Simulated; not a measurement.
Relaxed sheet of LaSeBr:

```xyz
3
Lattice="4.4412 0.0000 0.0000 -2.2206 3.8461 0.0000 0.0000 0.0000 32.0000" Properties=species:S:1:pos:R:3 pbc="T T F"
La    0.0000    0.0000   16.1575
Se    0.0000    2.5641   17.4849
Br    2.2206    1.2820   14.3576
```

Level of theory: DFT PBE+D3(BJ), scalar-relativistic, plane waves, PAW. Cutoff 420 eV; k points 6×6×1 on the computed 3-atom cell (Γ-centred); Gaussian smearing, width 0.02 eV; no spin polarisation. No periodic images along c.

Atoms relax at each strain; gaps are the least on the k mesh and, where one was run, the band path; stress is positive in compression. Unstrained, the thickness is 3.127 Å; its gap was read on the k mesh alone and doesn't compare with the rows, so it is left out.

Under biaxial strain:

```tsv
strain (%)	ΔE (meV/cell)	σxx (N/m)	σyy (N/m)	gap	thickness (Å)
-4	67.7	1.69	1.69	3.03 eV	3.345
-2	16.8	0.80	0.80	3.14 eV	3.237
+2	15.4	-0.71	-0.71	3.15 eV	3.019
+4	61.1	-1.36	-1.36	3.09 eV	2.910
+7	?	?	?	?	?
```

Q: Fill in the missing row.

A: ΔE (meV/cell): 182.7, σxx (N/m): -2.22, σyy (N/m): -2.22, gap: 2.92 eV, thickness (Å): 2.747.

Spin-orbit coupling is left out, which matters for the bands of heavy elements. Empty f levels come out too low without a Hubbard U and can form the conduction band's edge or flat bands above it. The sheet is a generated trial structure of the 1T type, which may not exist.

The stresses at ±2 % give slopes of 38 (xx) and 38 N/m (yy), which are C11 + C12 and C22 + C12 of the sheet. The energy agrees: (ΔE₊ + ΔE₋)/(ε²·A) with A = 17.08 Å² is 75 N/m, against their sum of 76 N/m.

Wall-clock times with 3 atoms in the input, where recorded: PBE+D3(BJ) cell relaxation, 21 s; PBE+D3(BJ) relaxation (5 runs), 24 to 29 s each. They ran on 2 threads of Arm Neoverse V2. Launch command: `dft run input.yaml --threads 2 --pin off --max-ram 5632MiB --backend cpu --events-out ev --progress --plain --runs-dir out`. Each time covers all that its run computed. The hosts were shared with other jobs. The program was a development build.
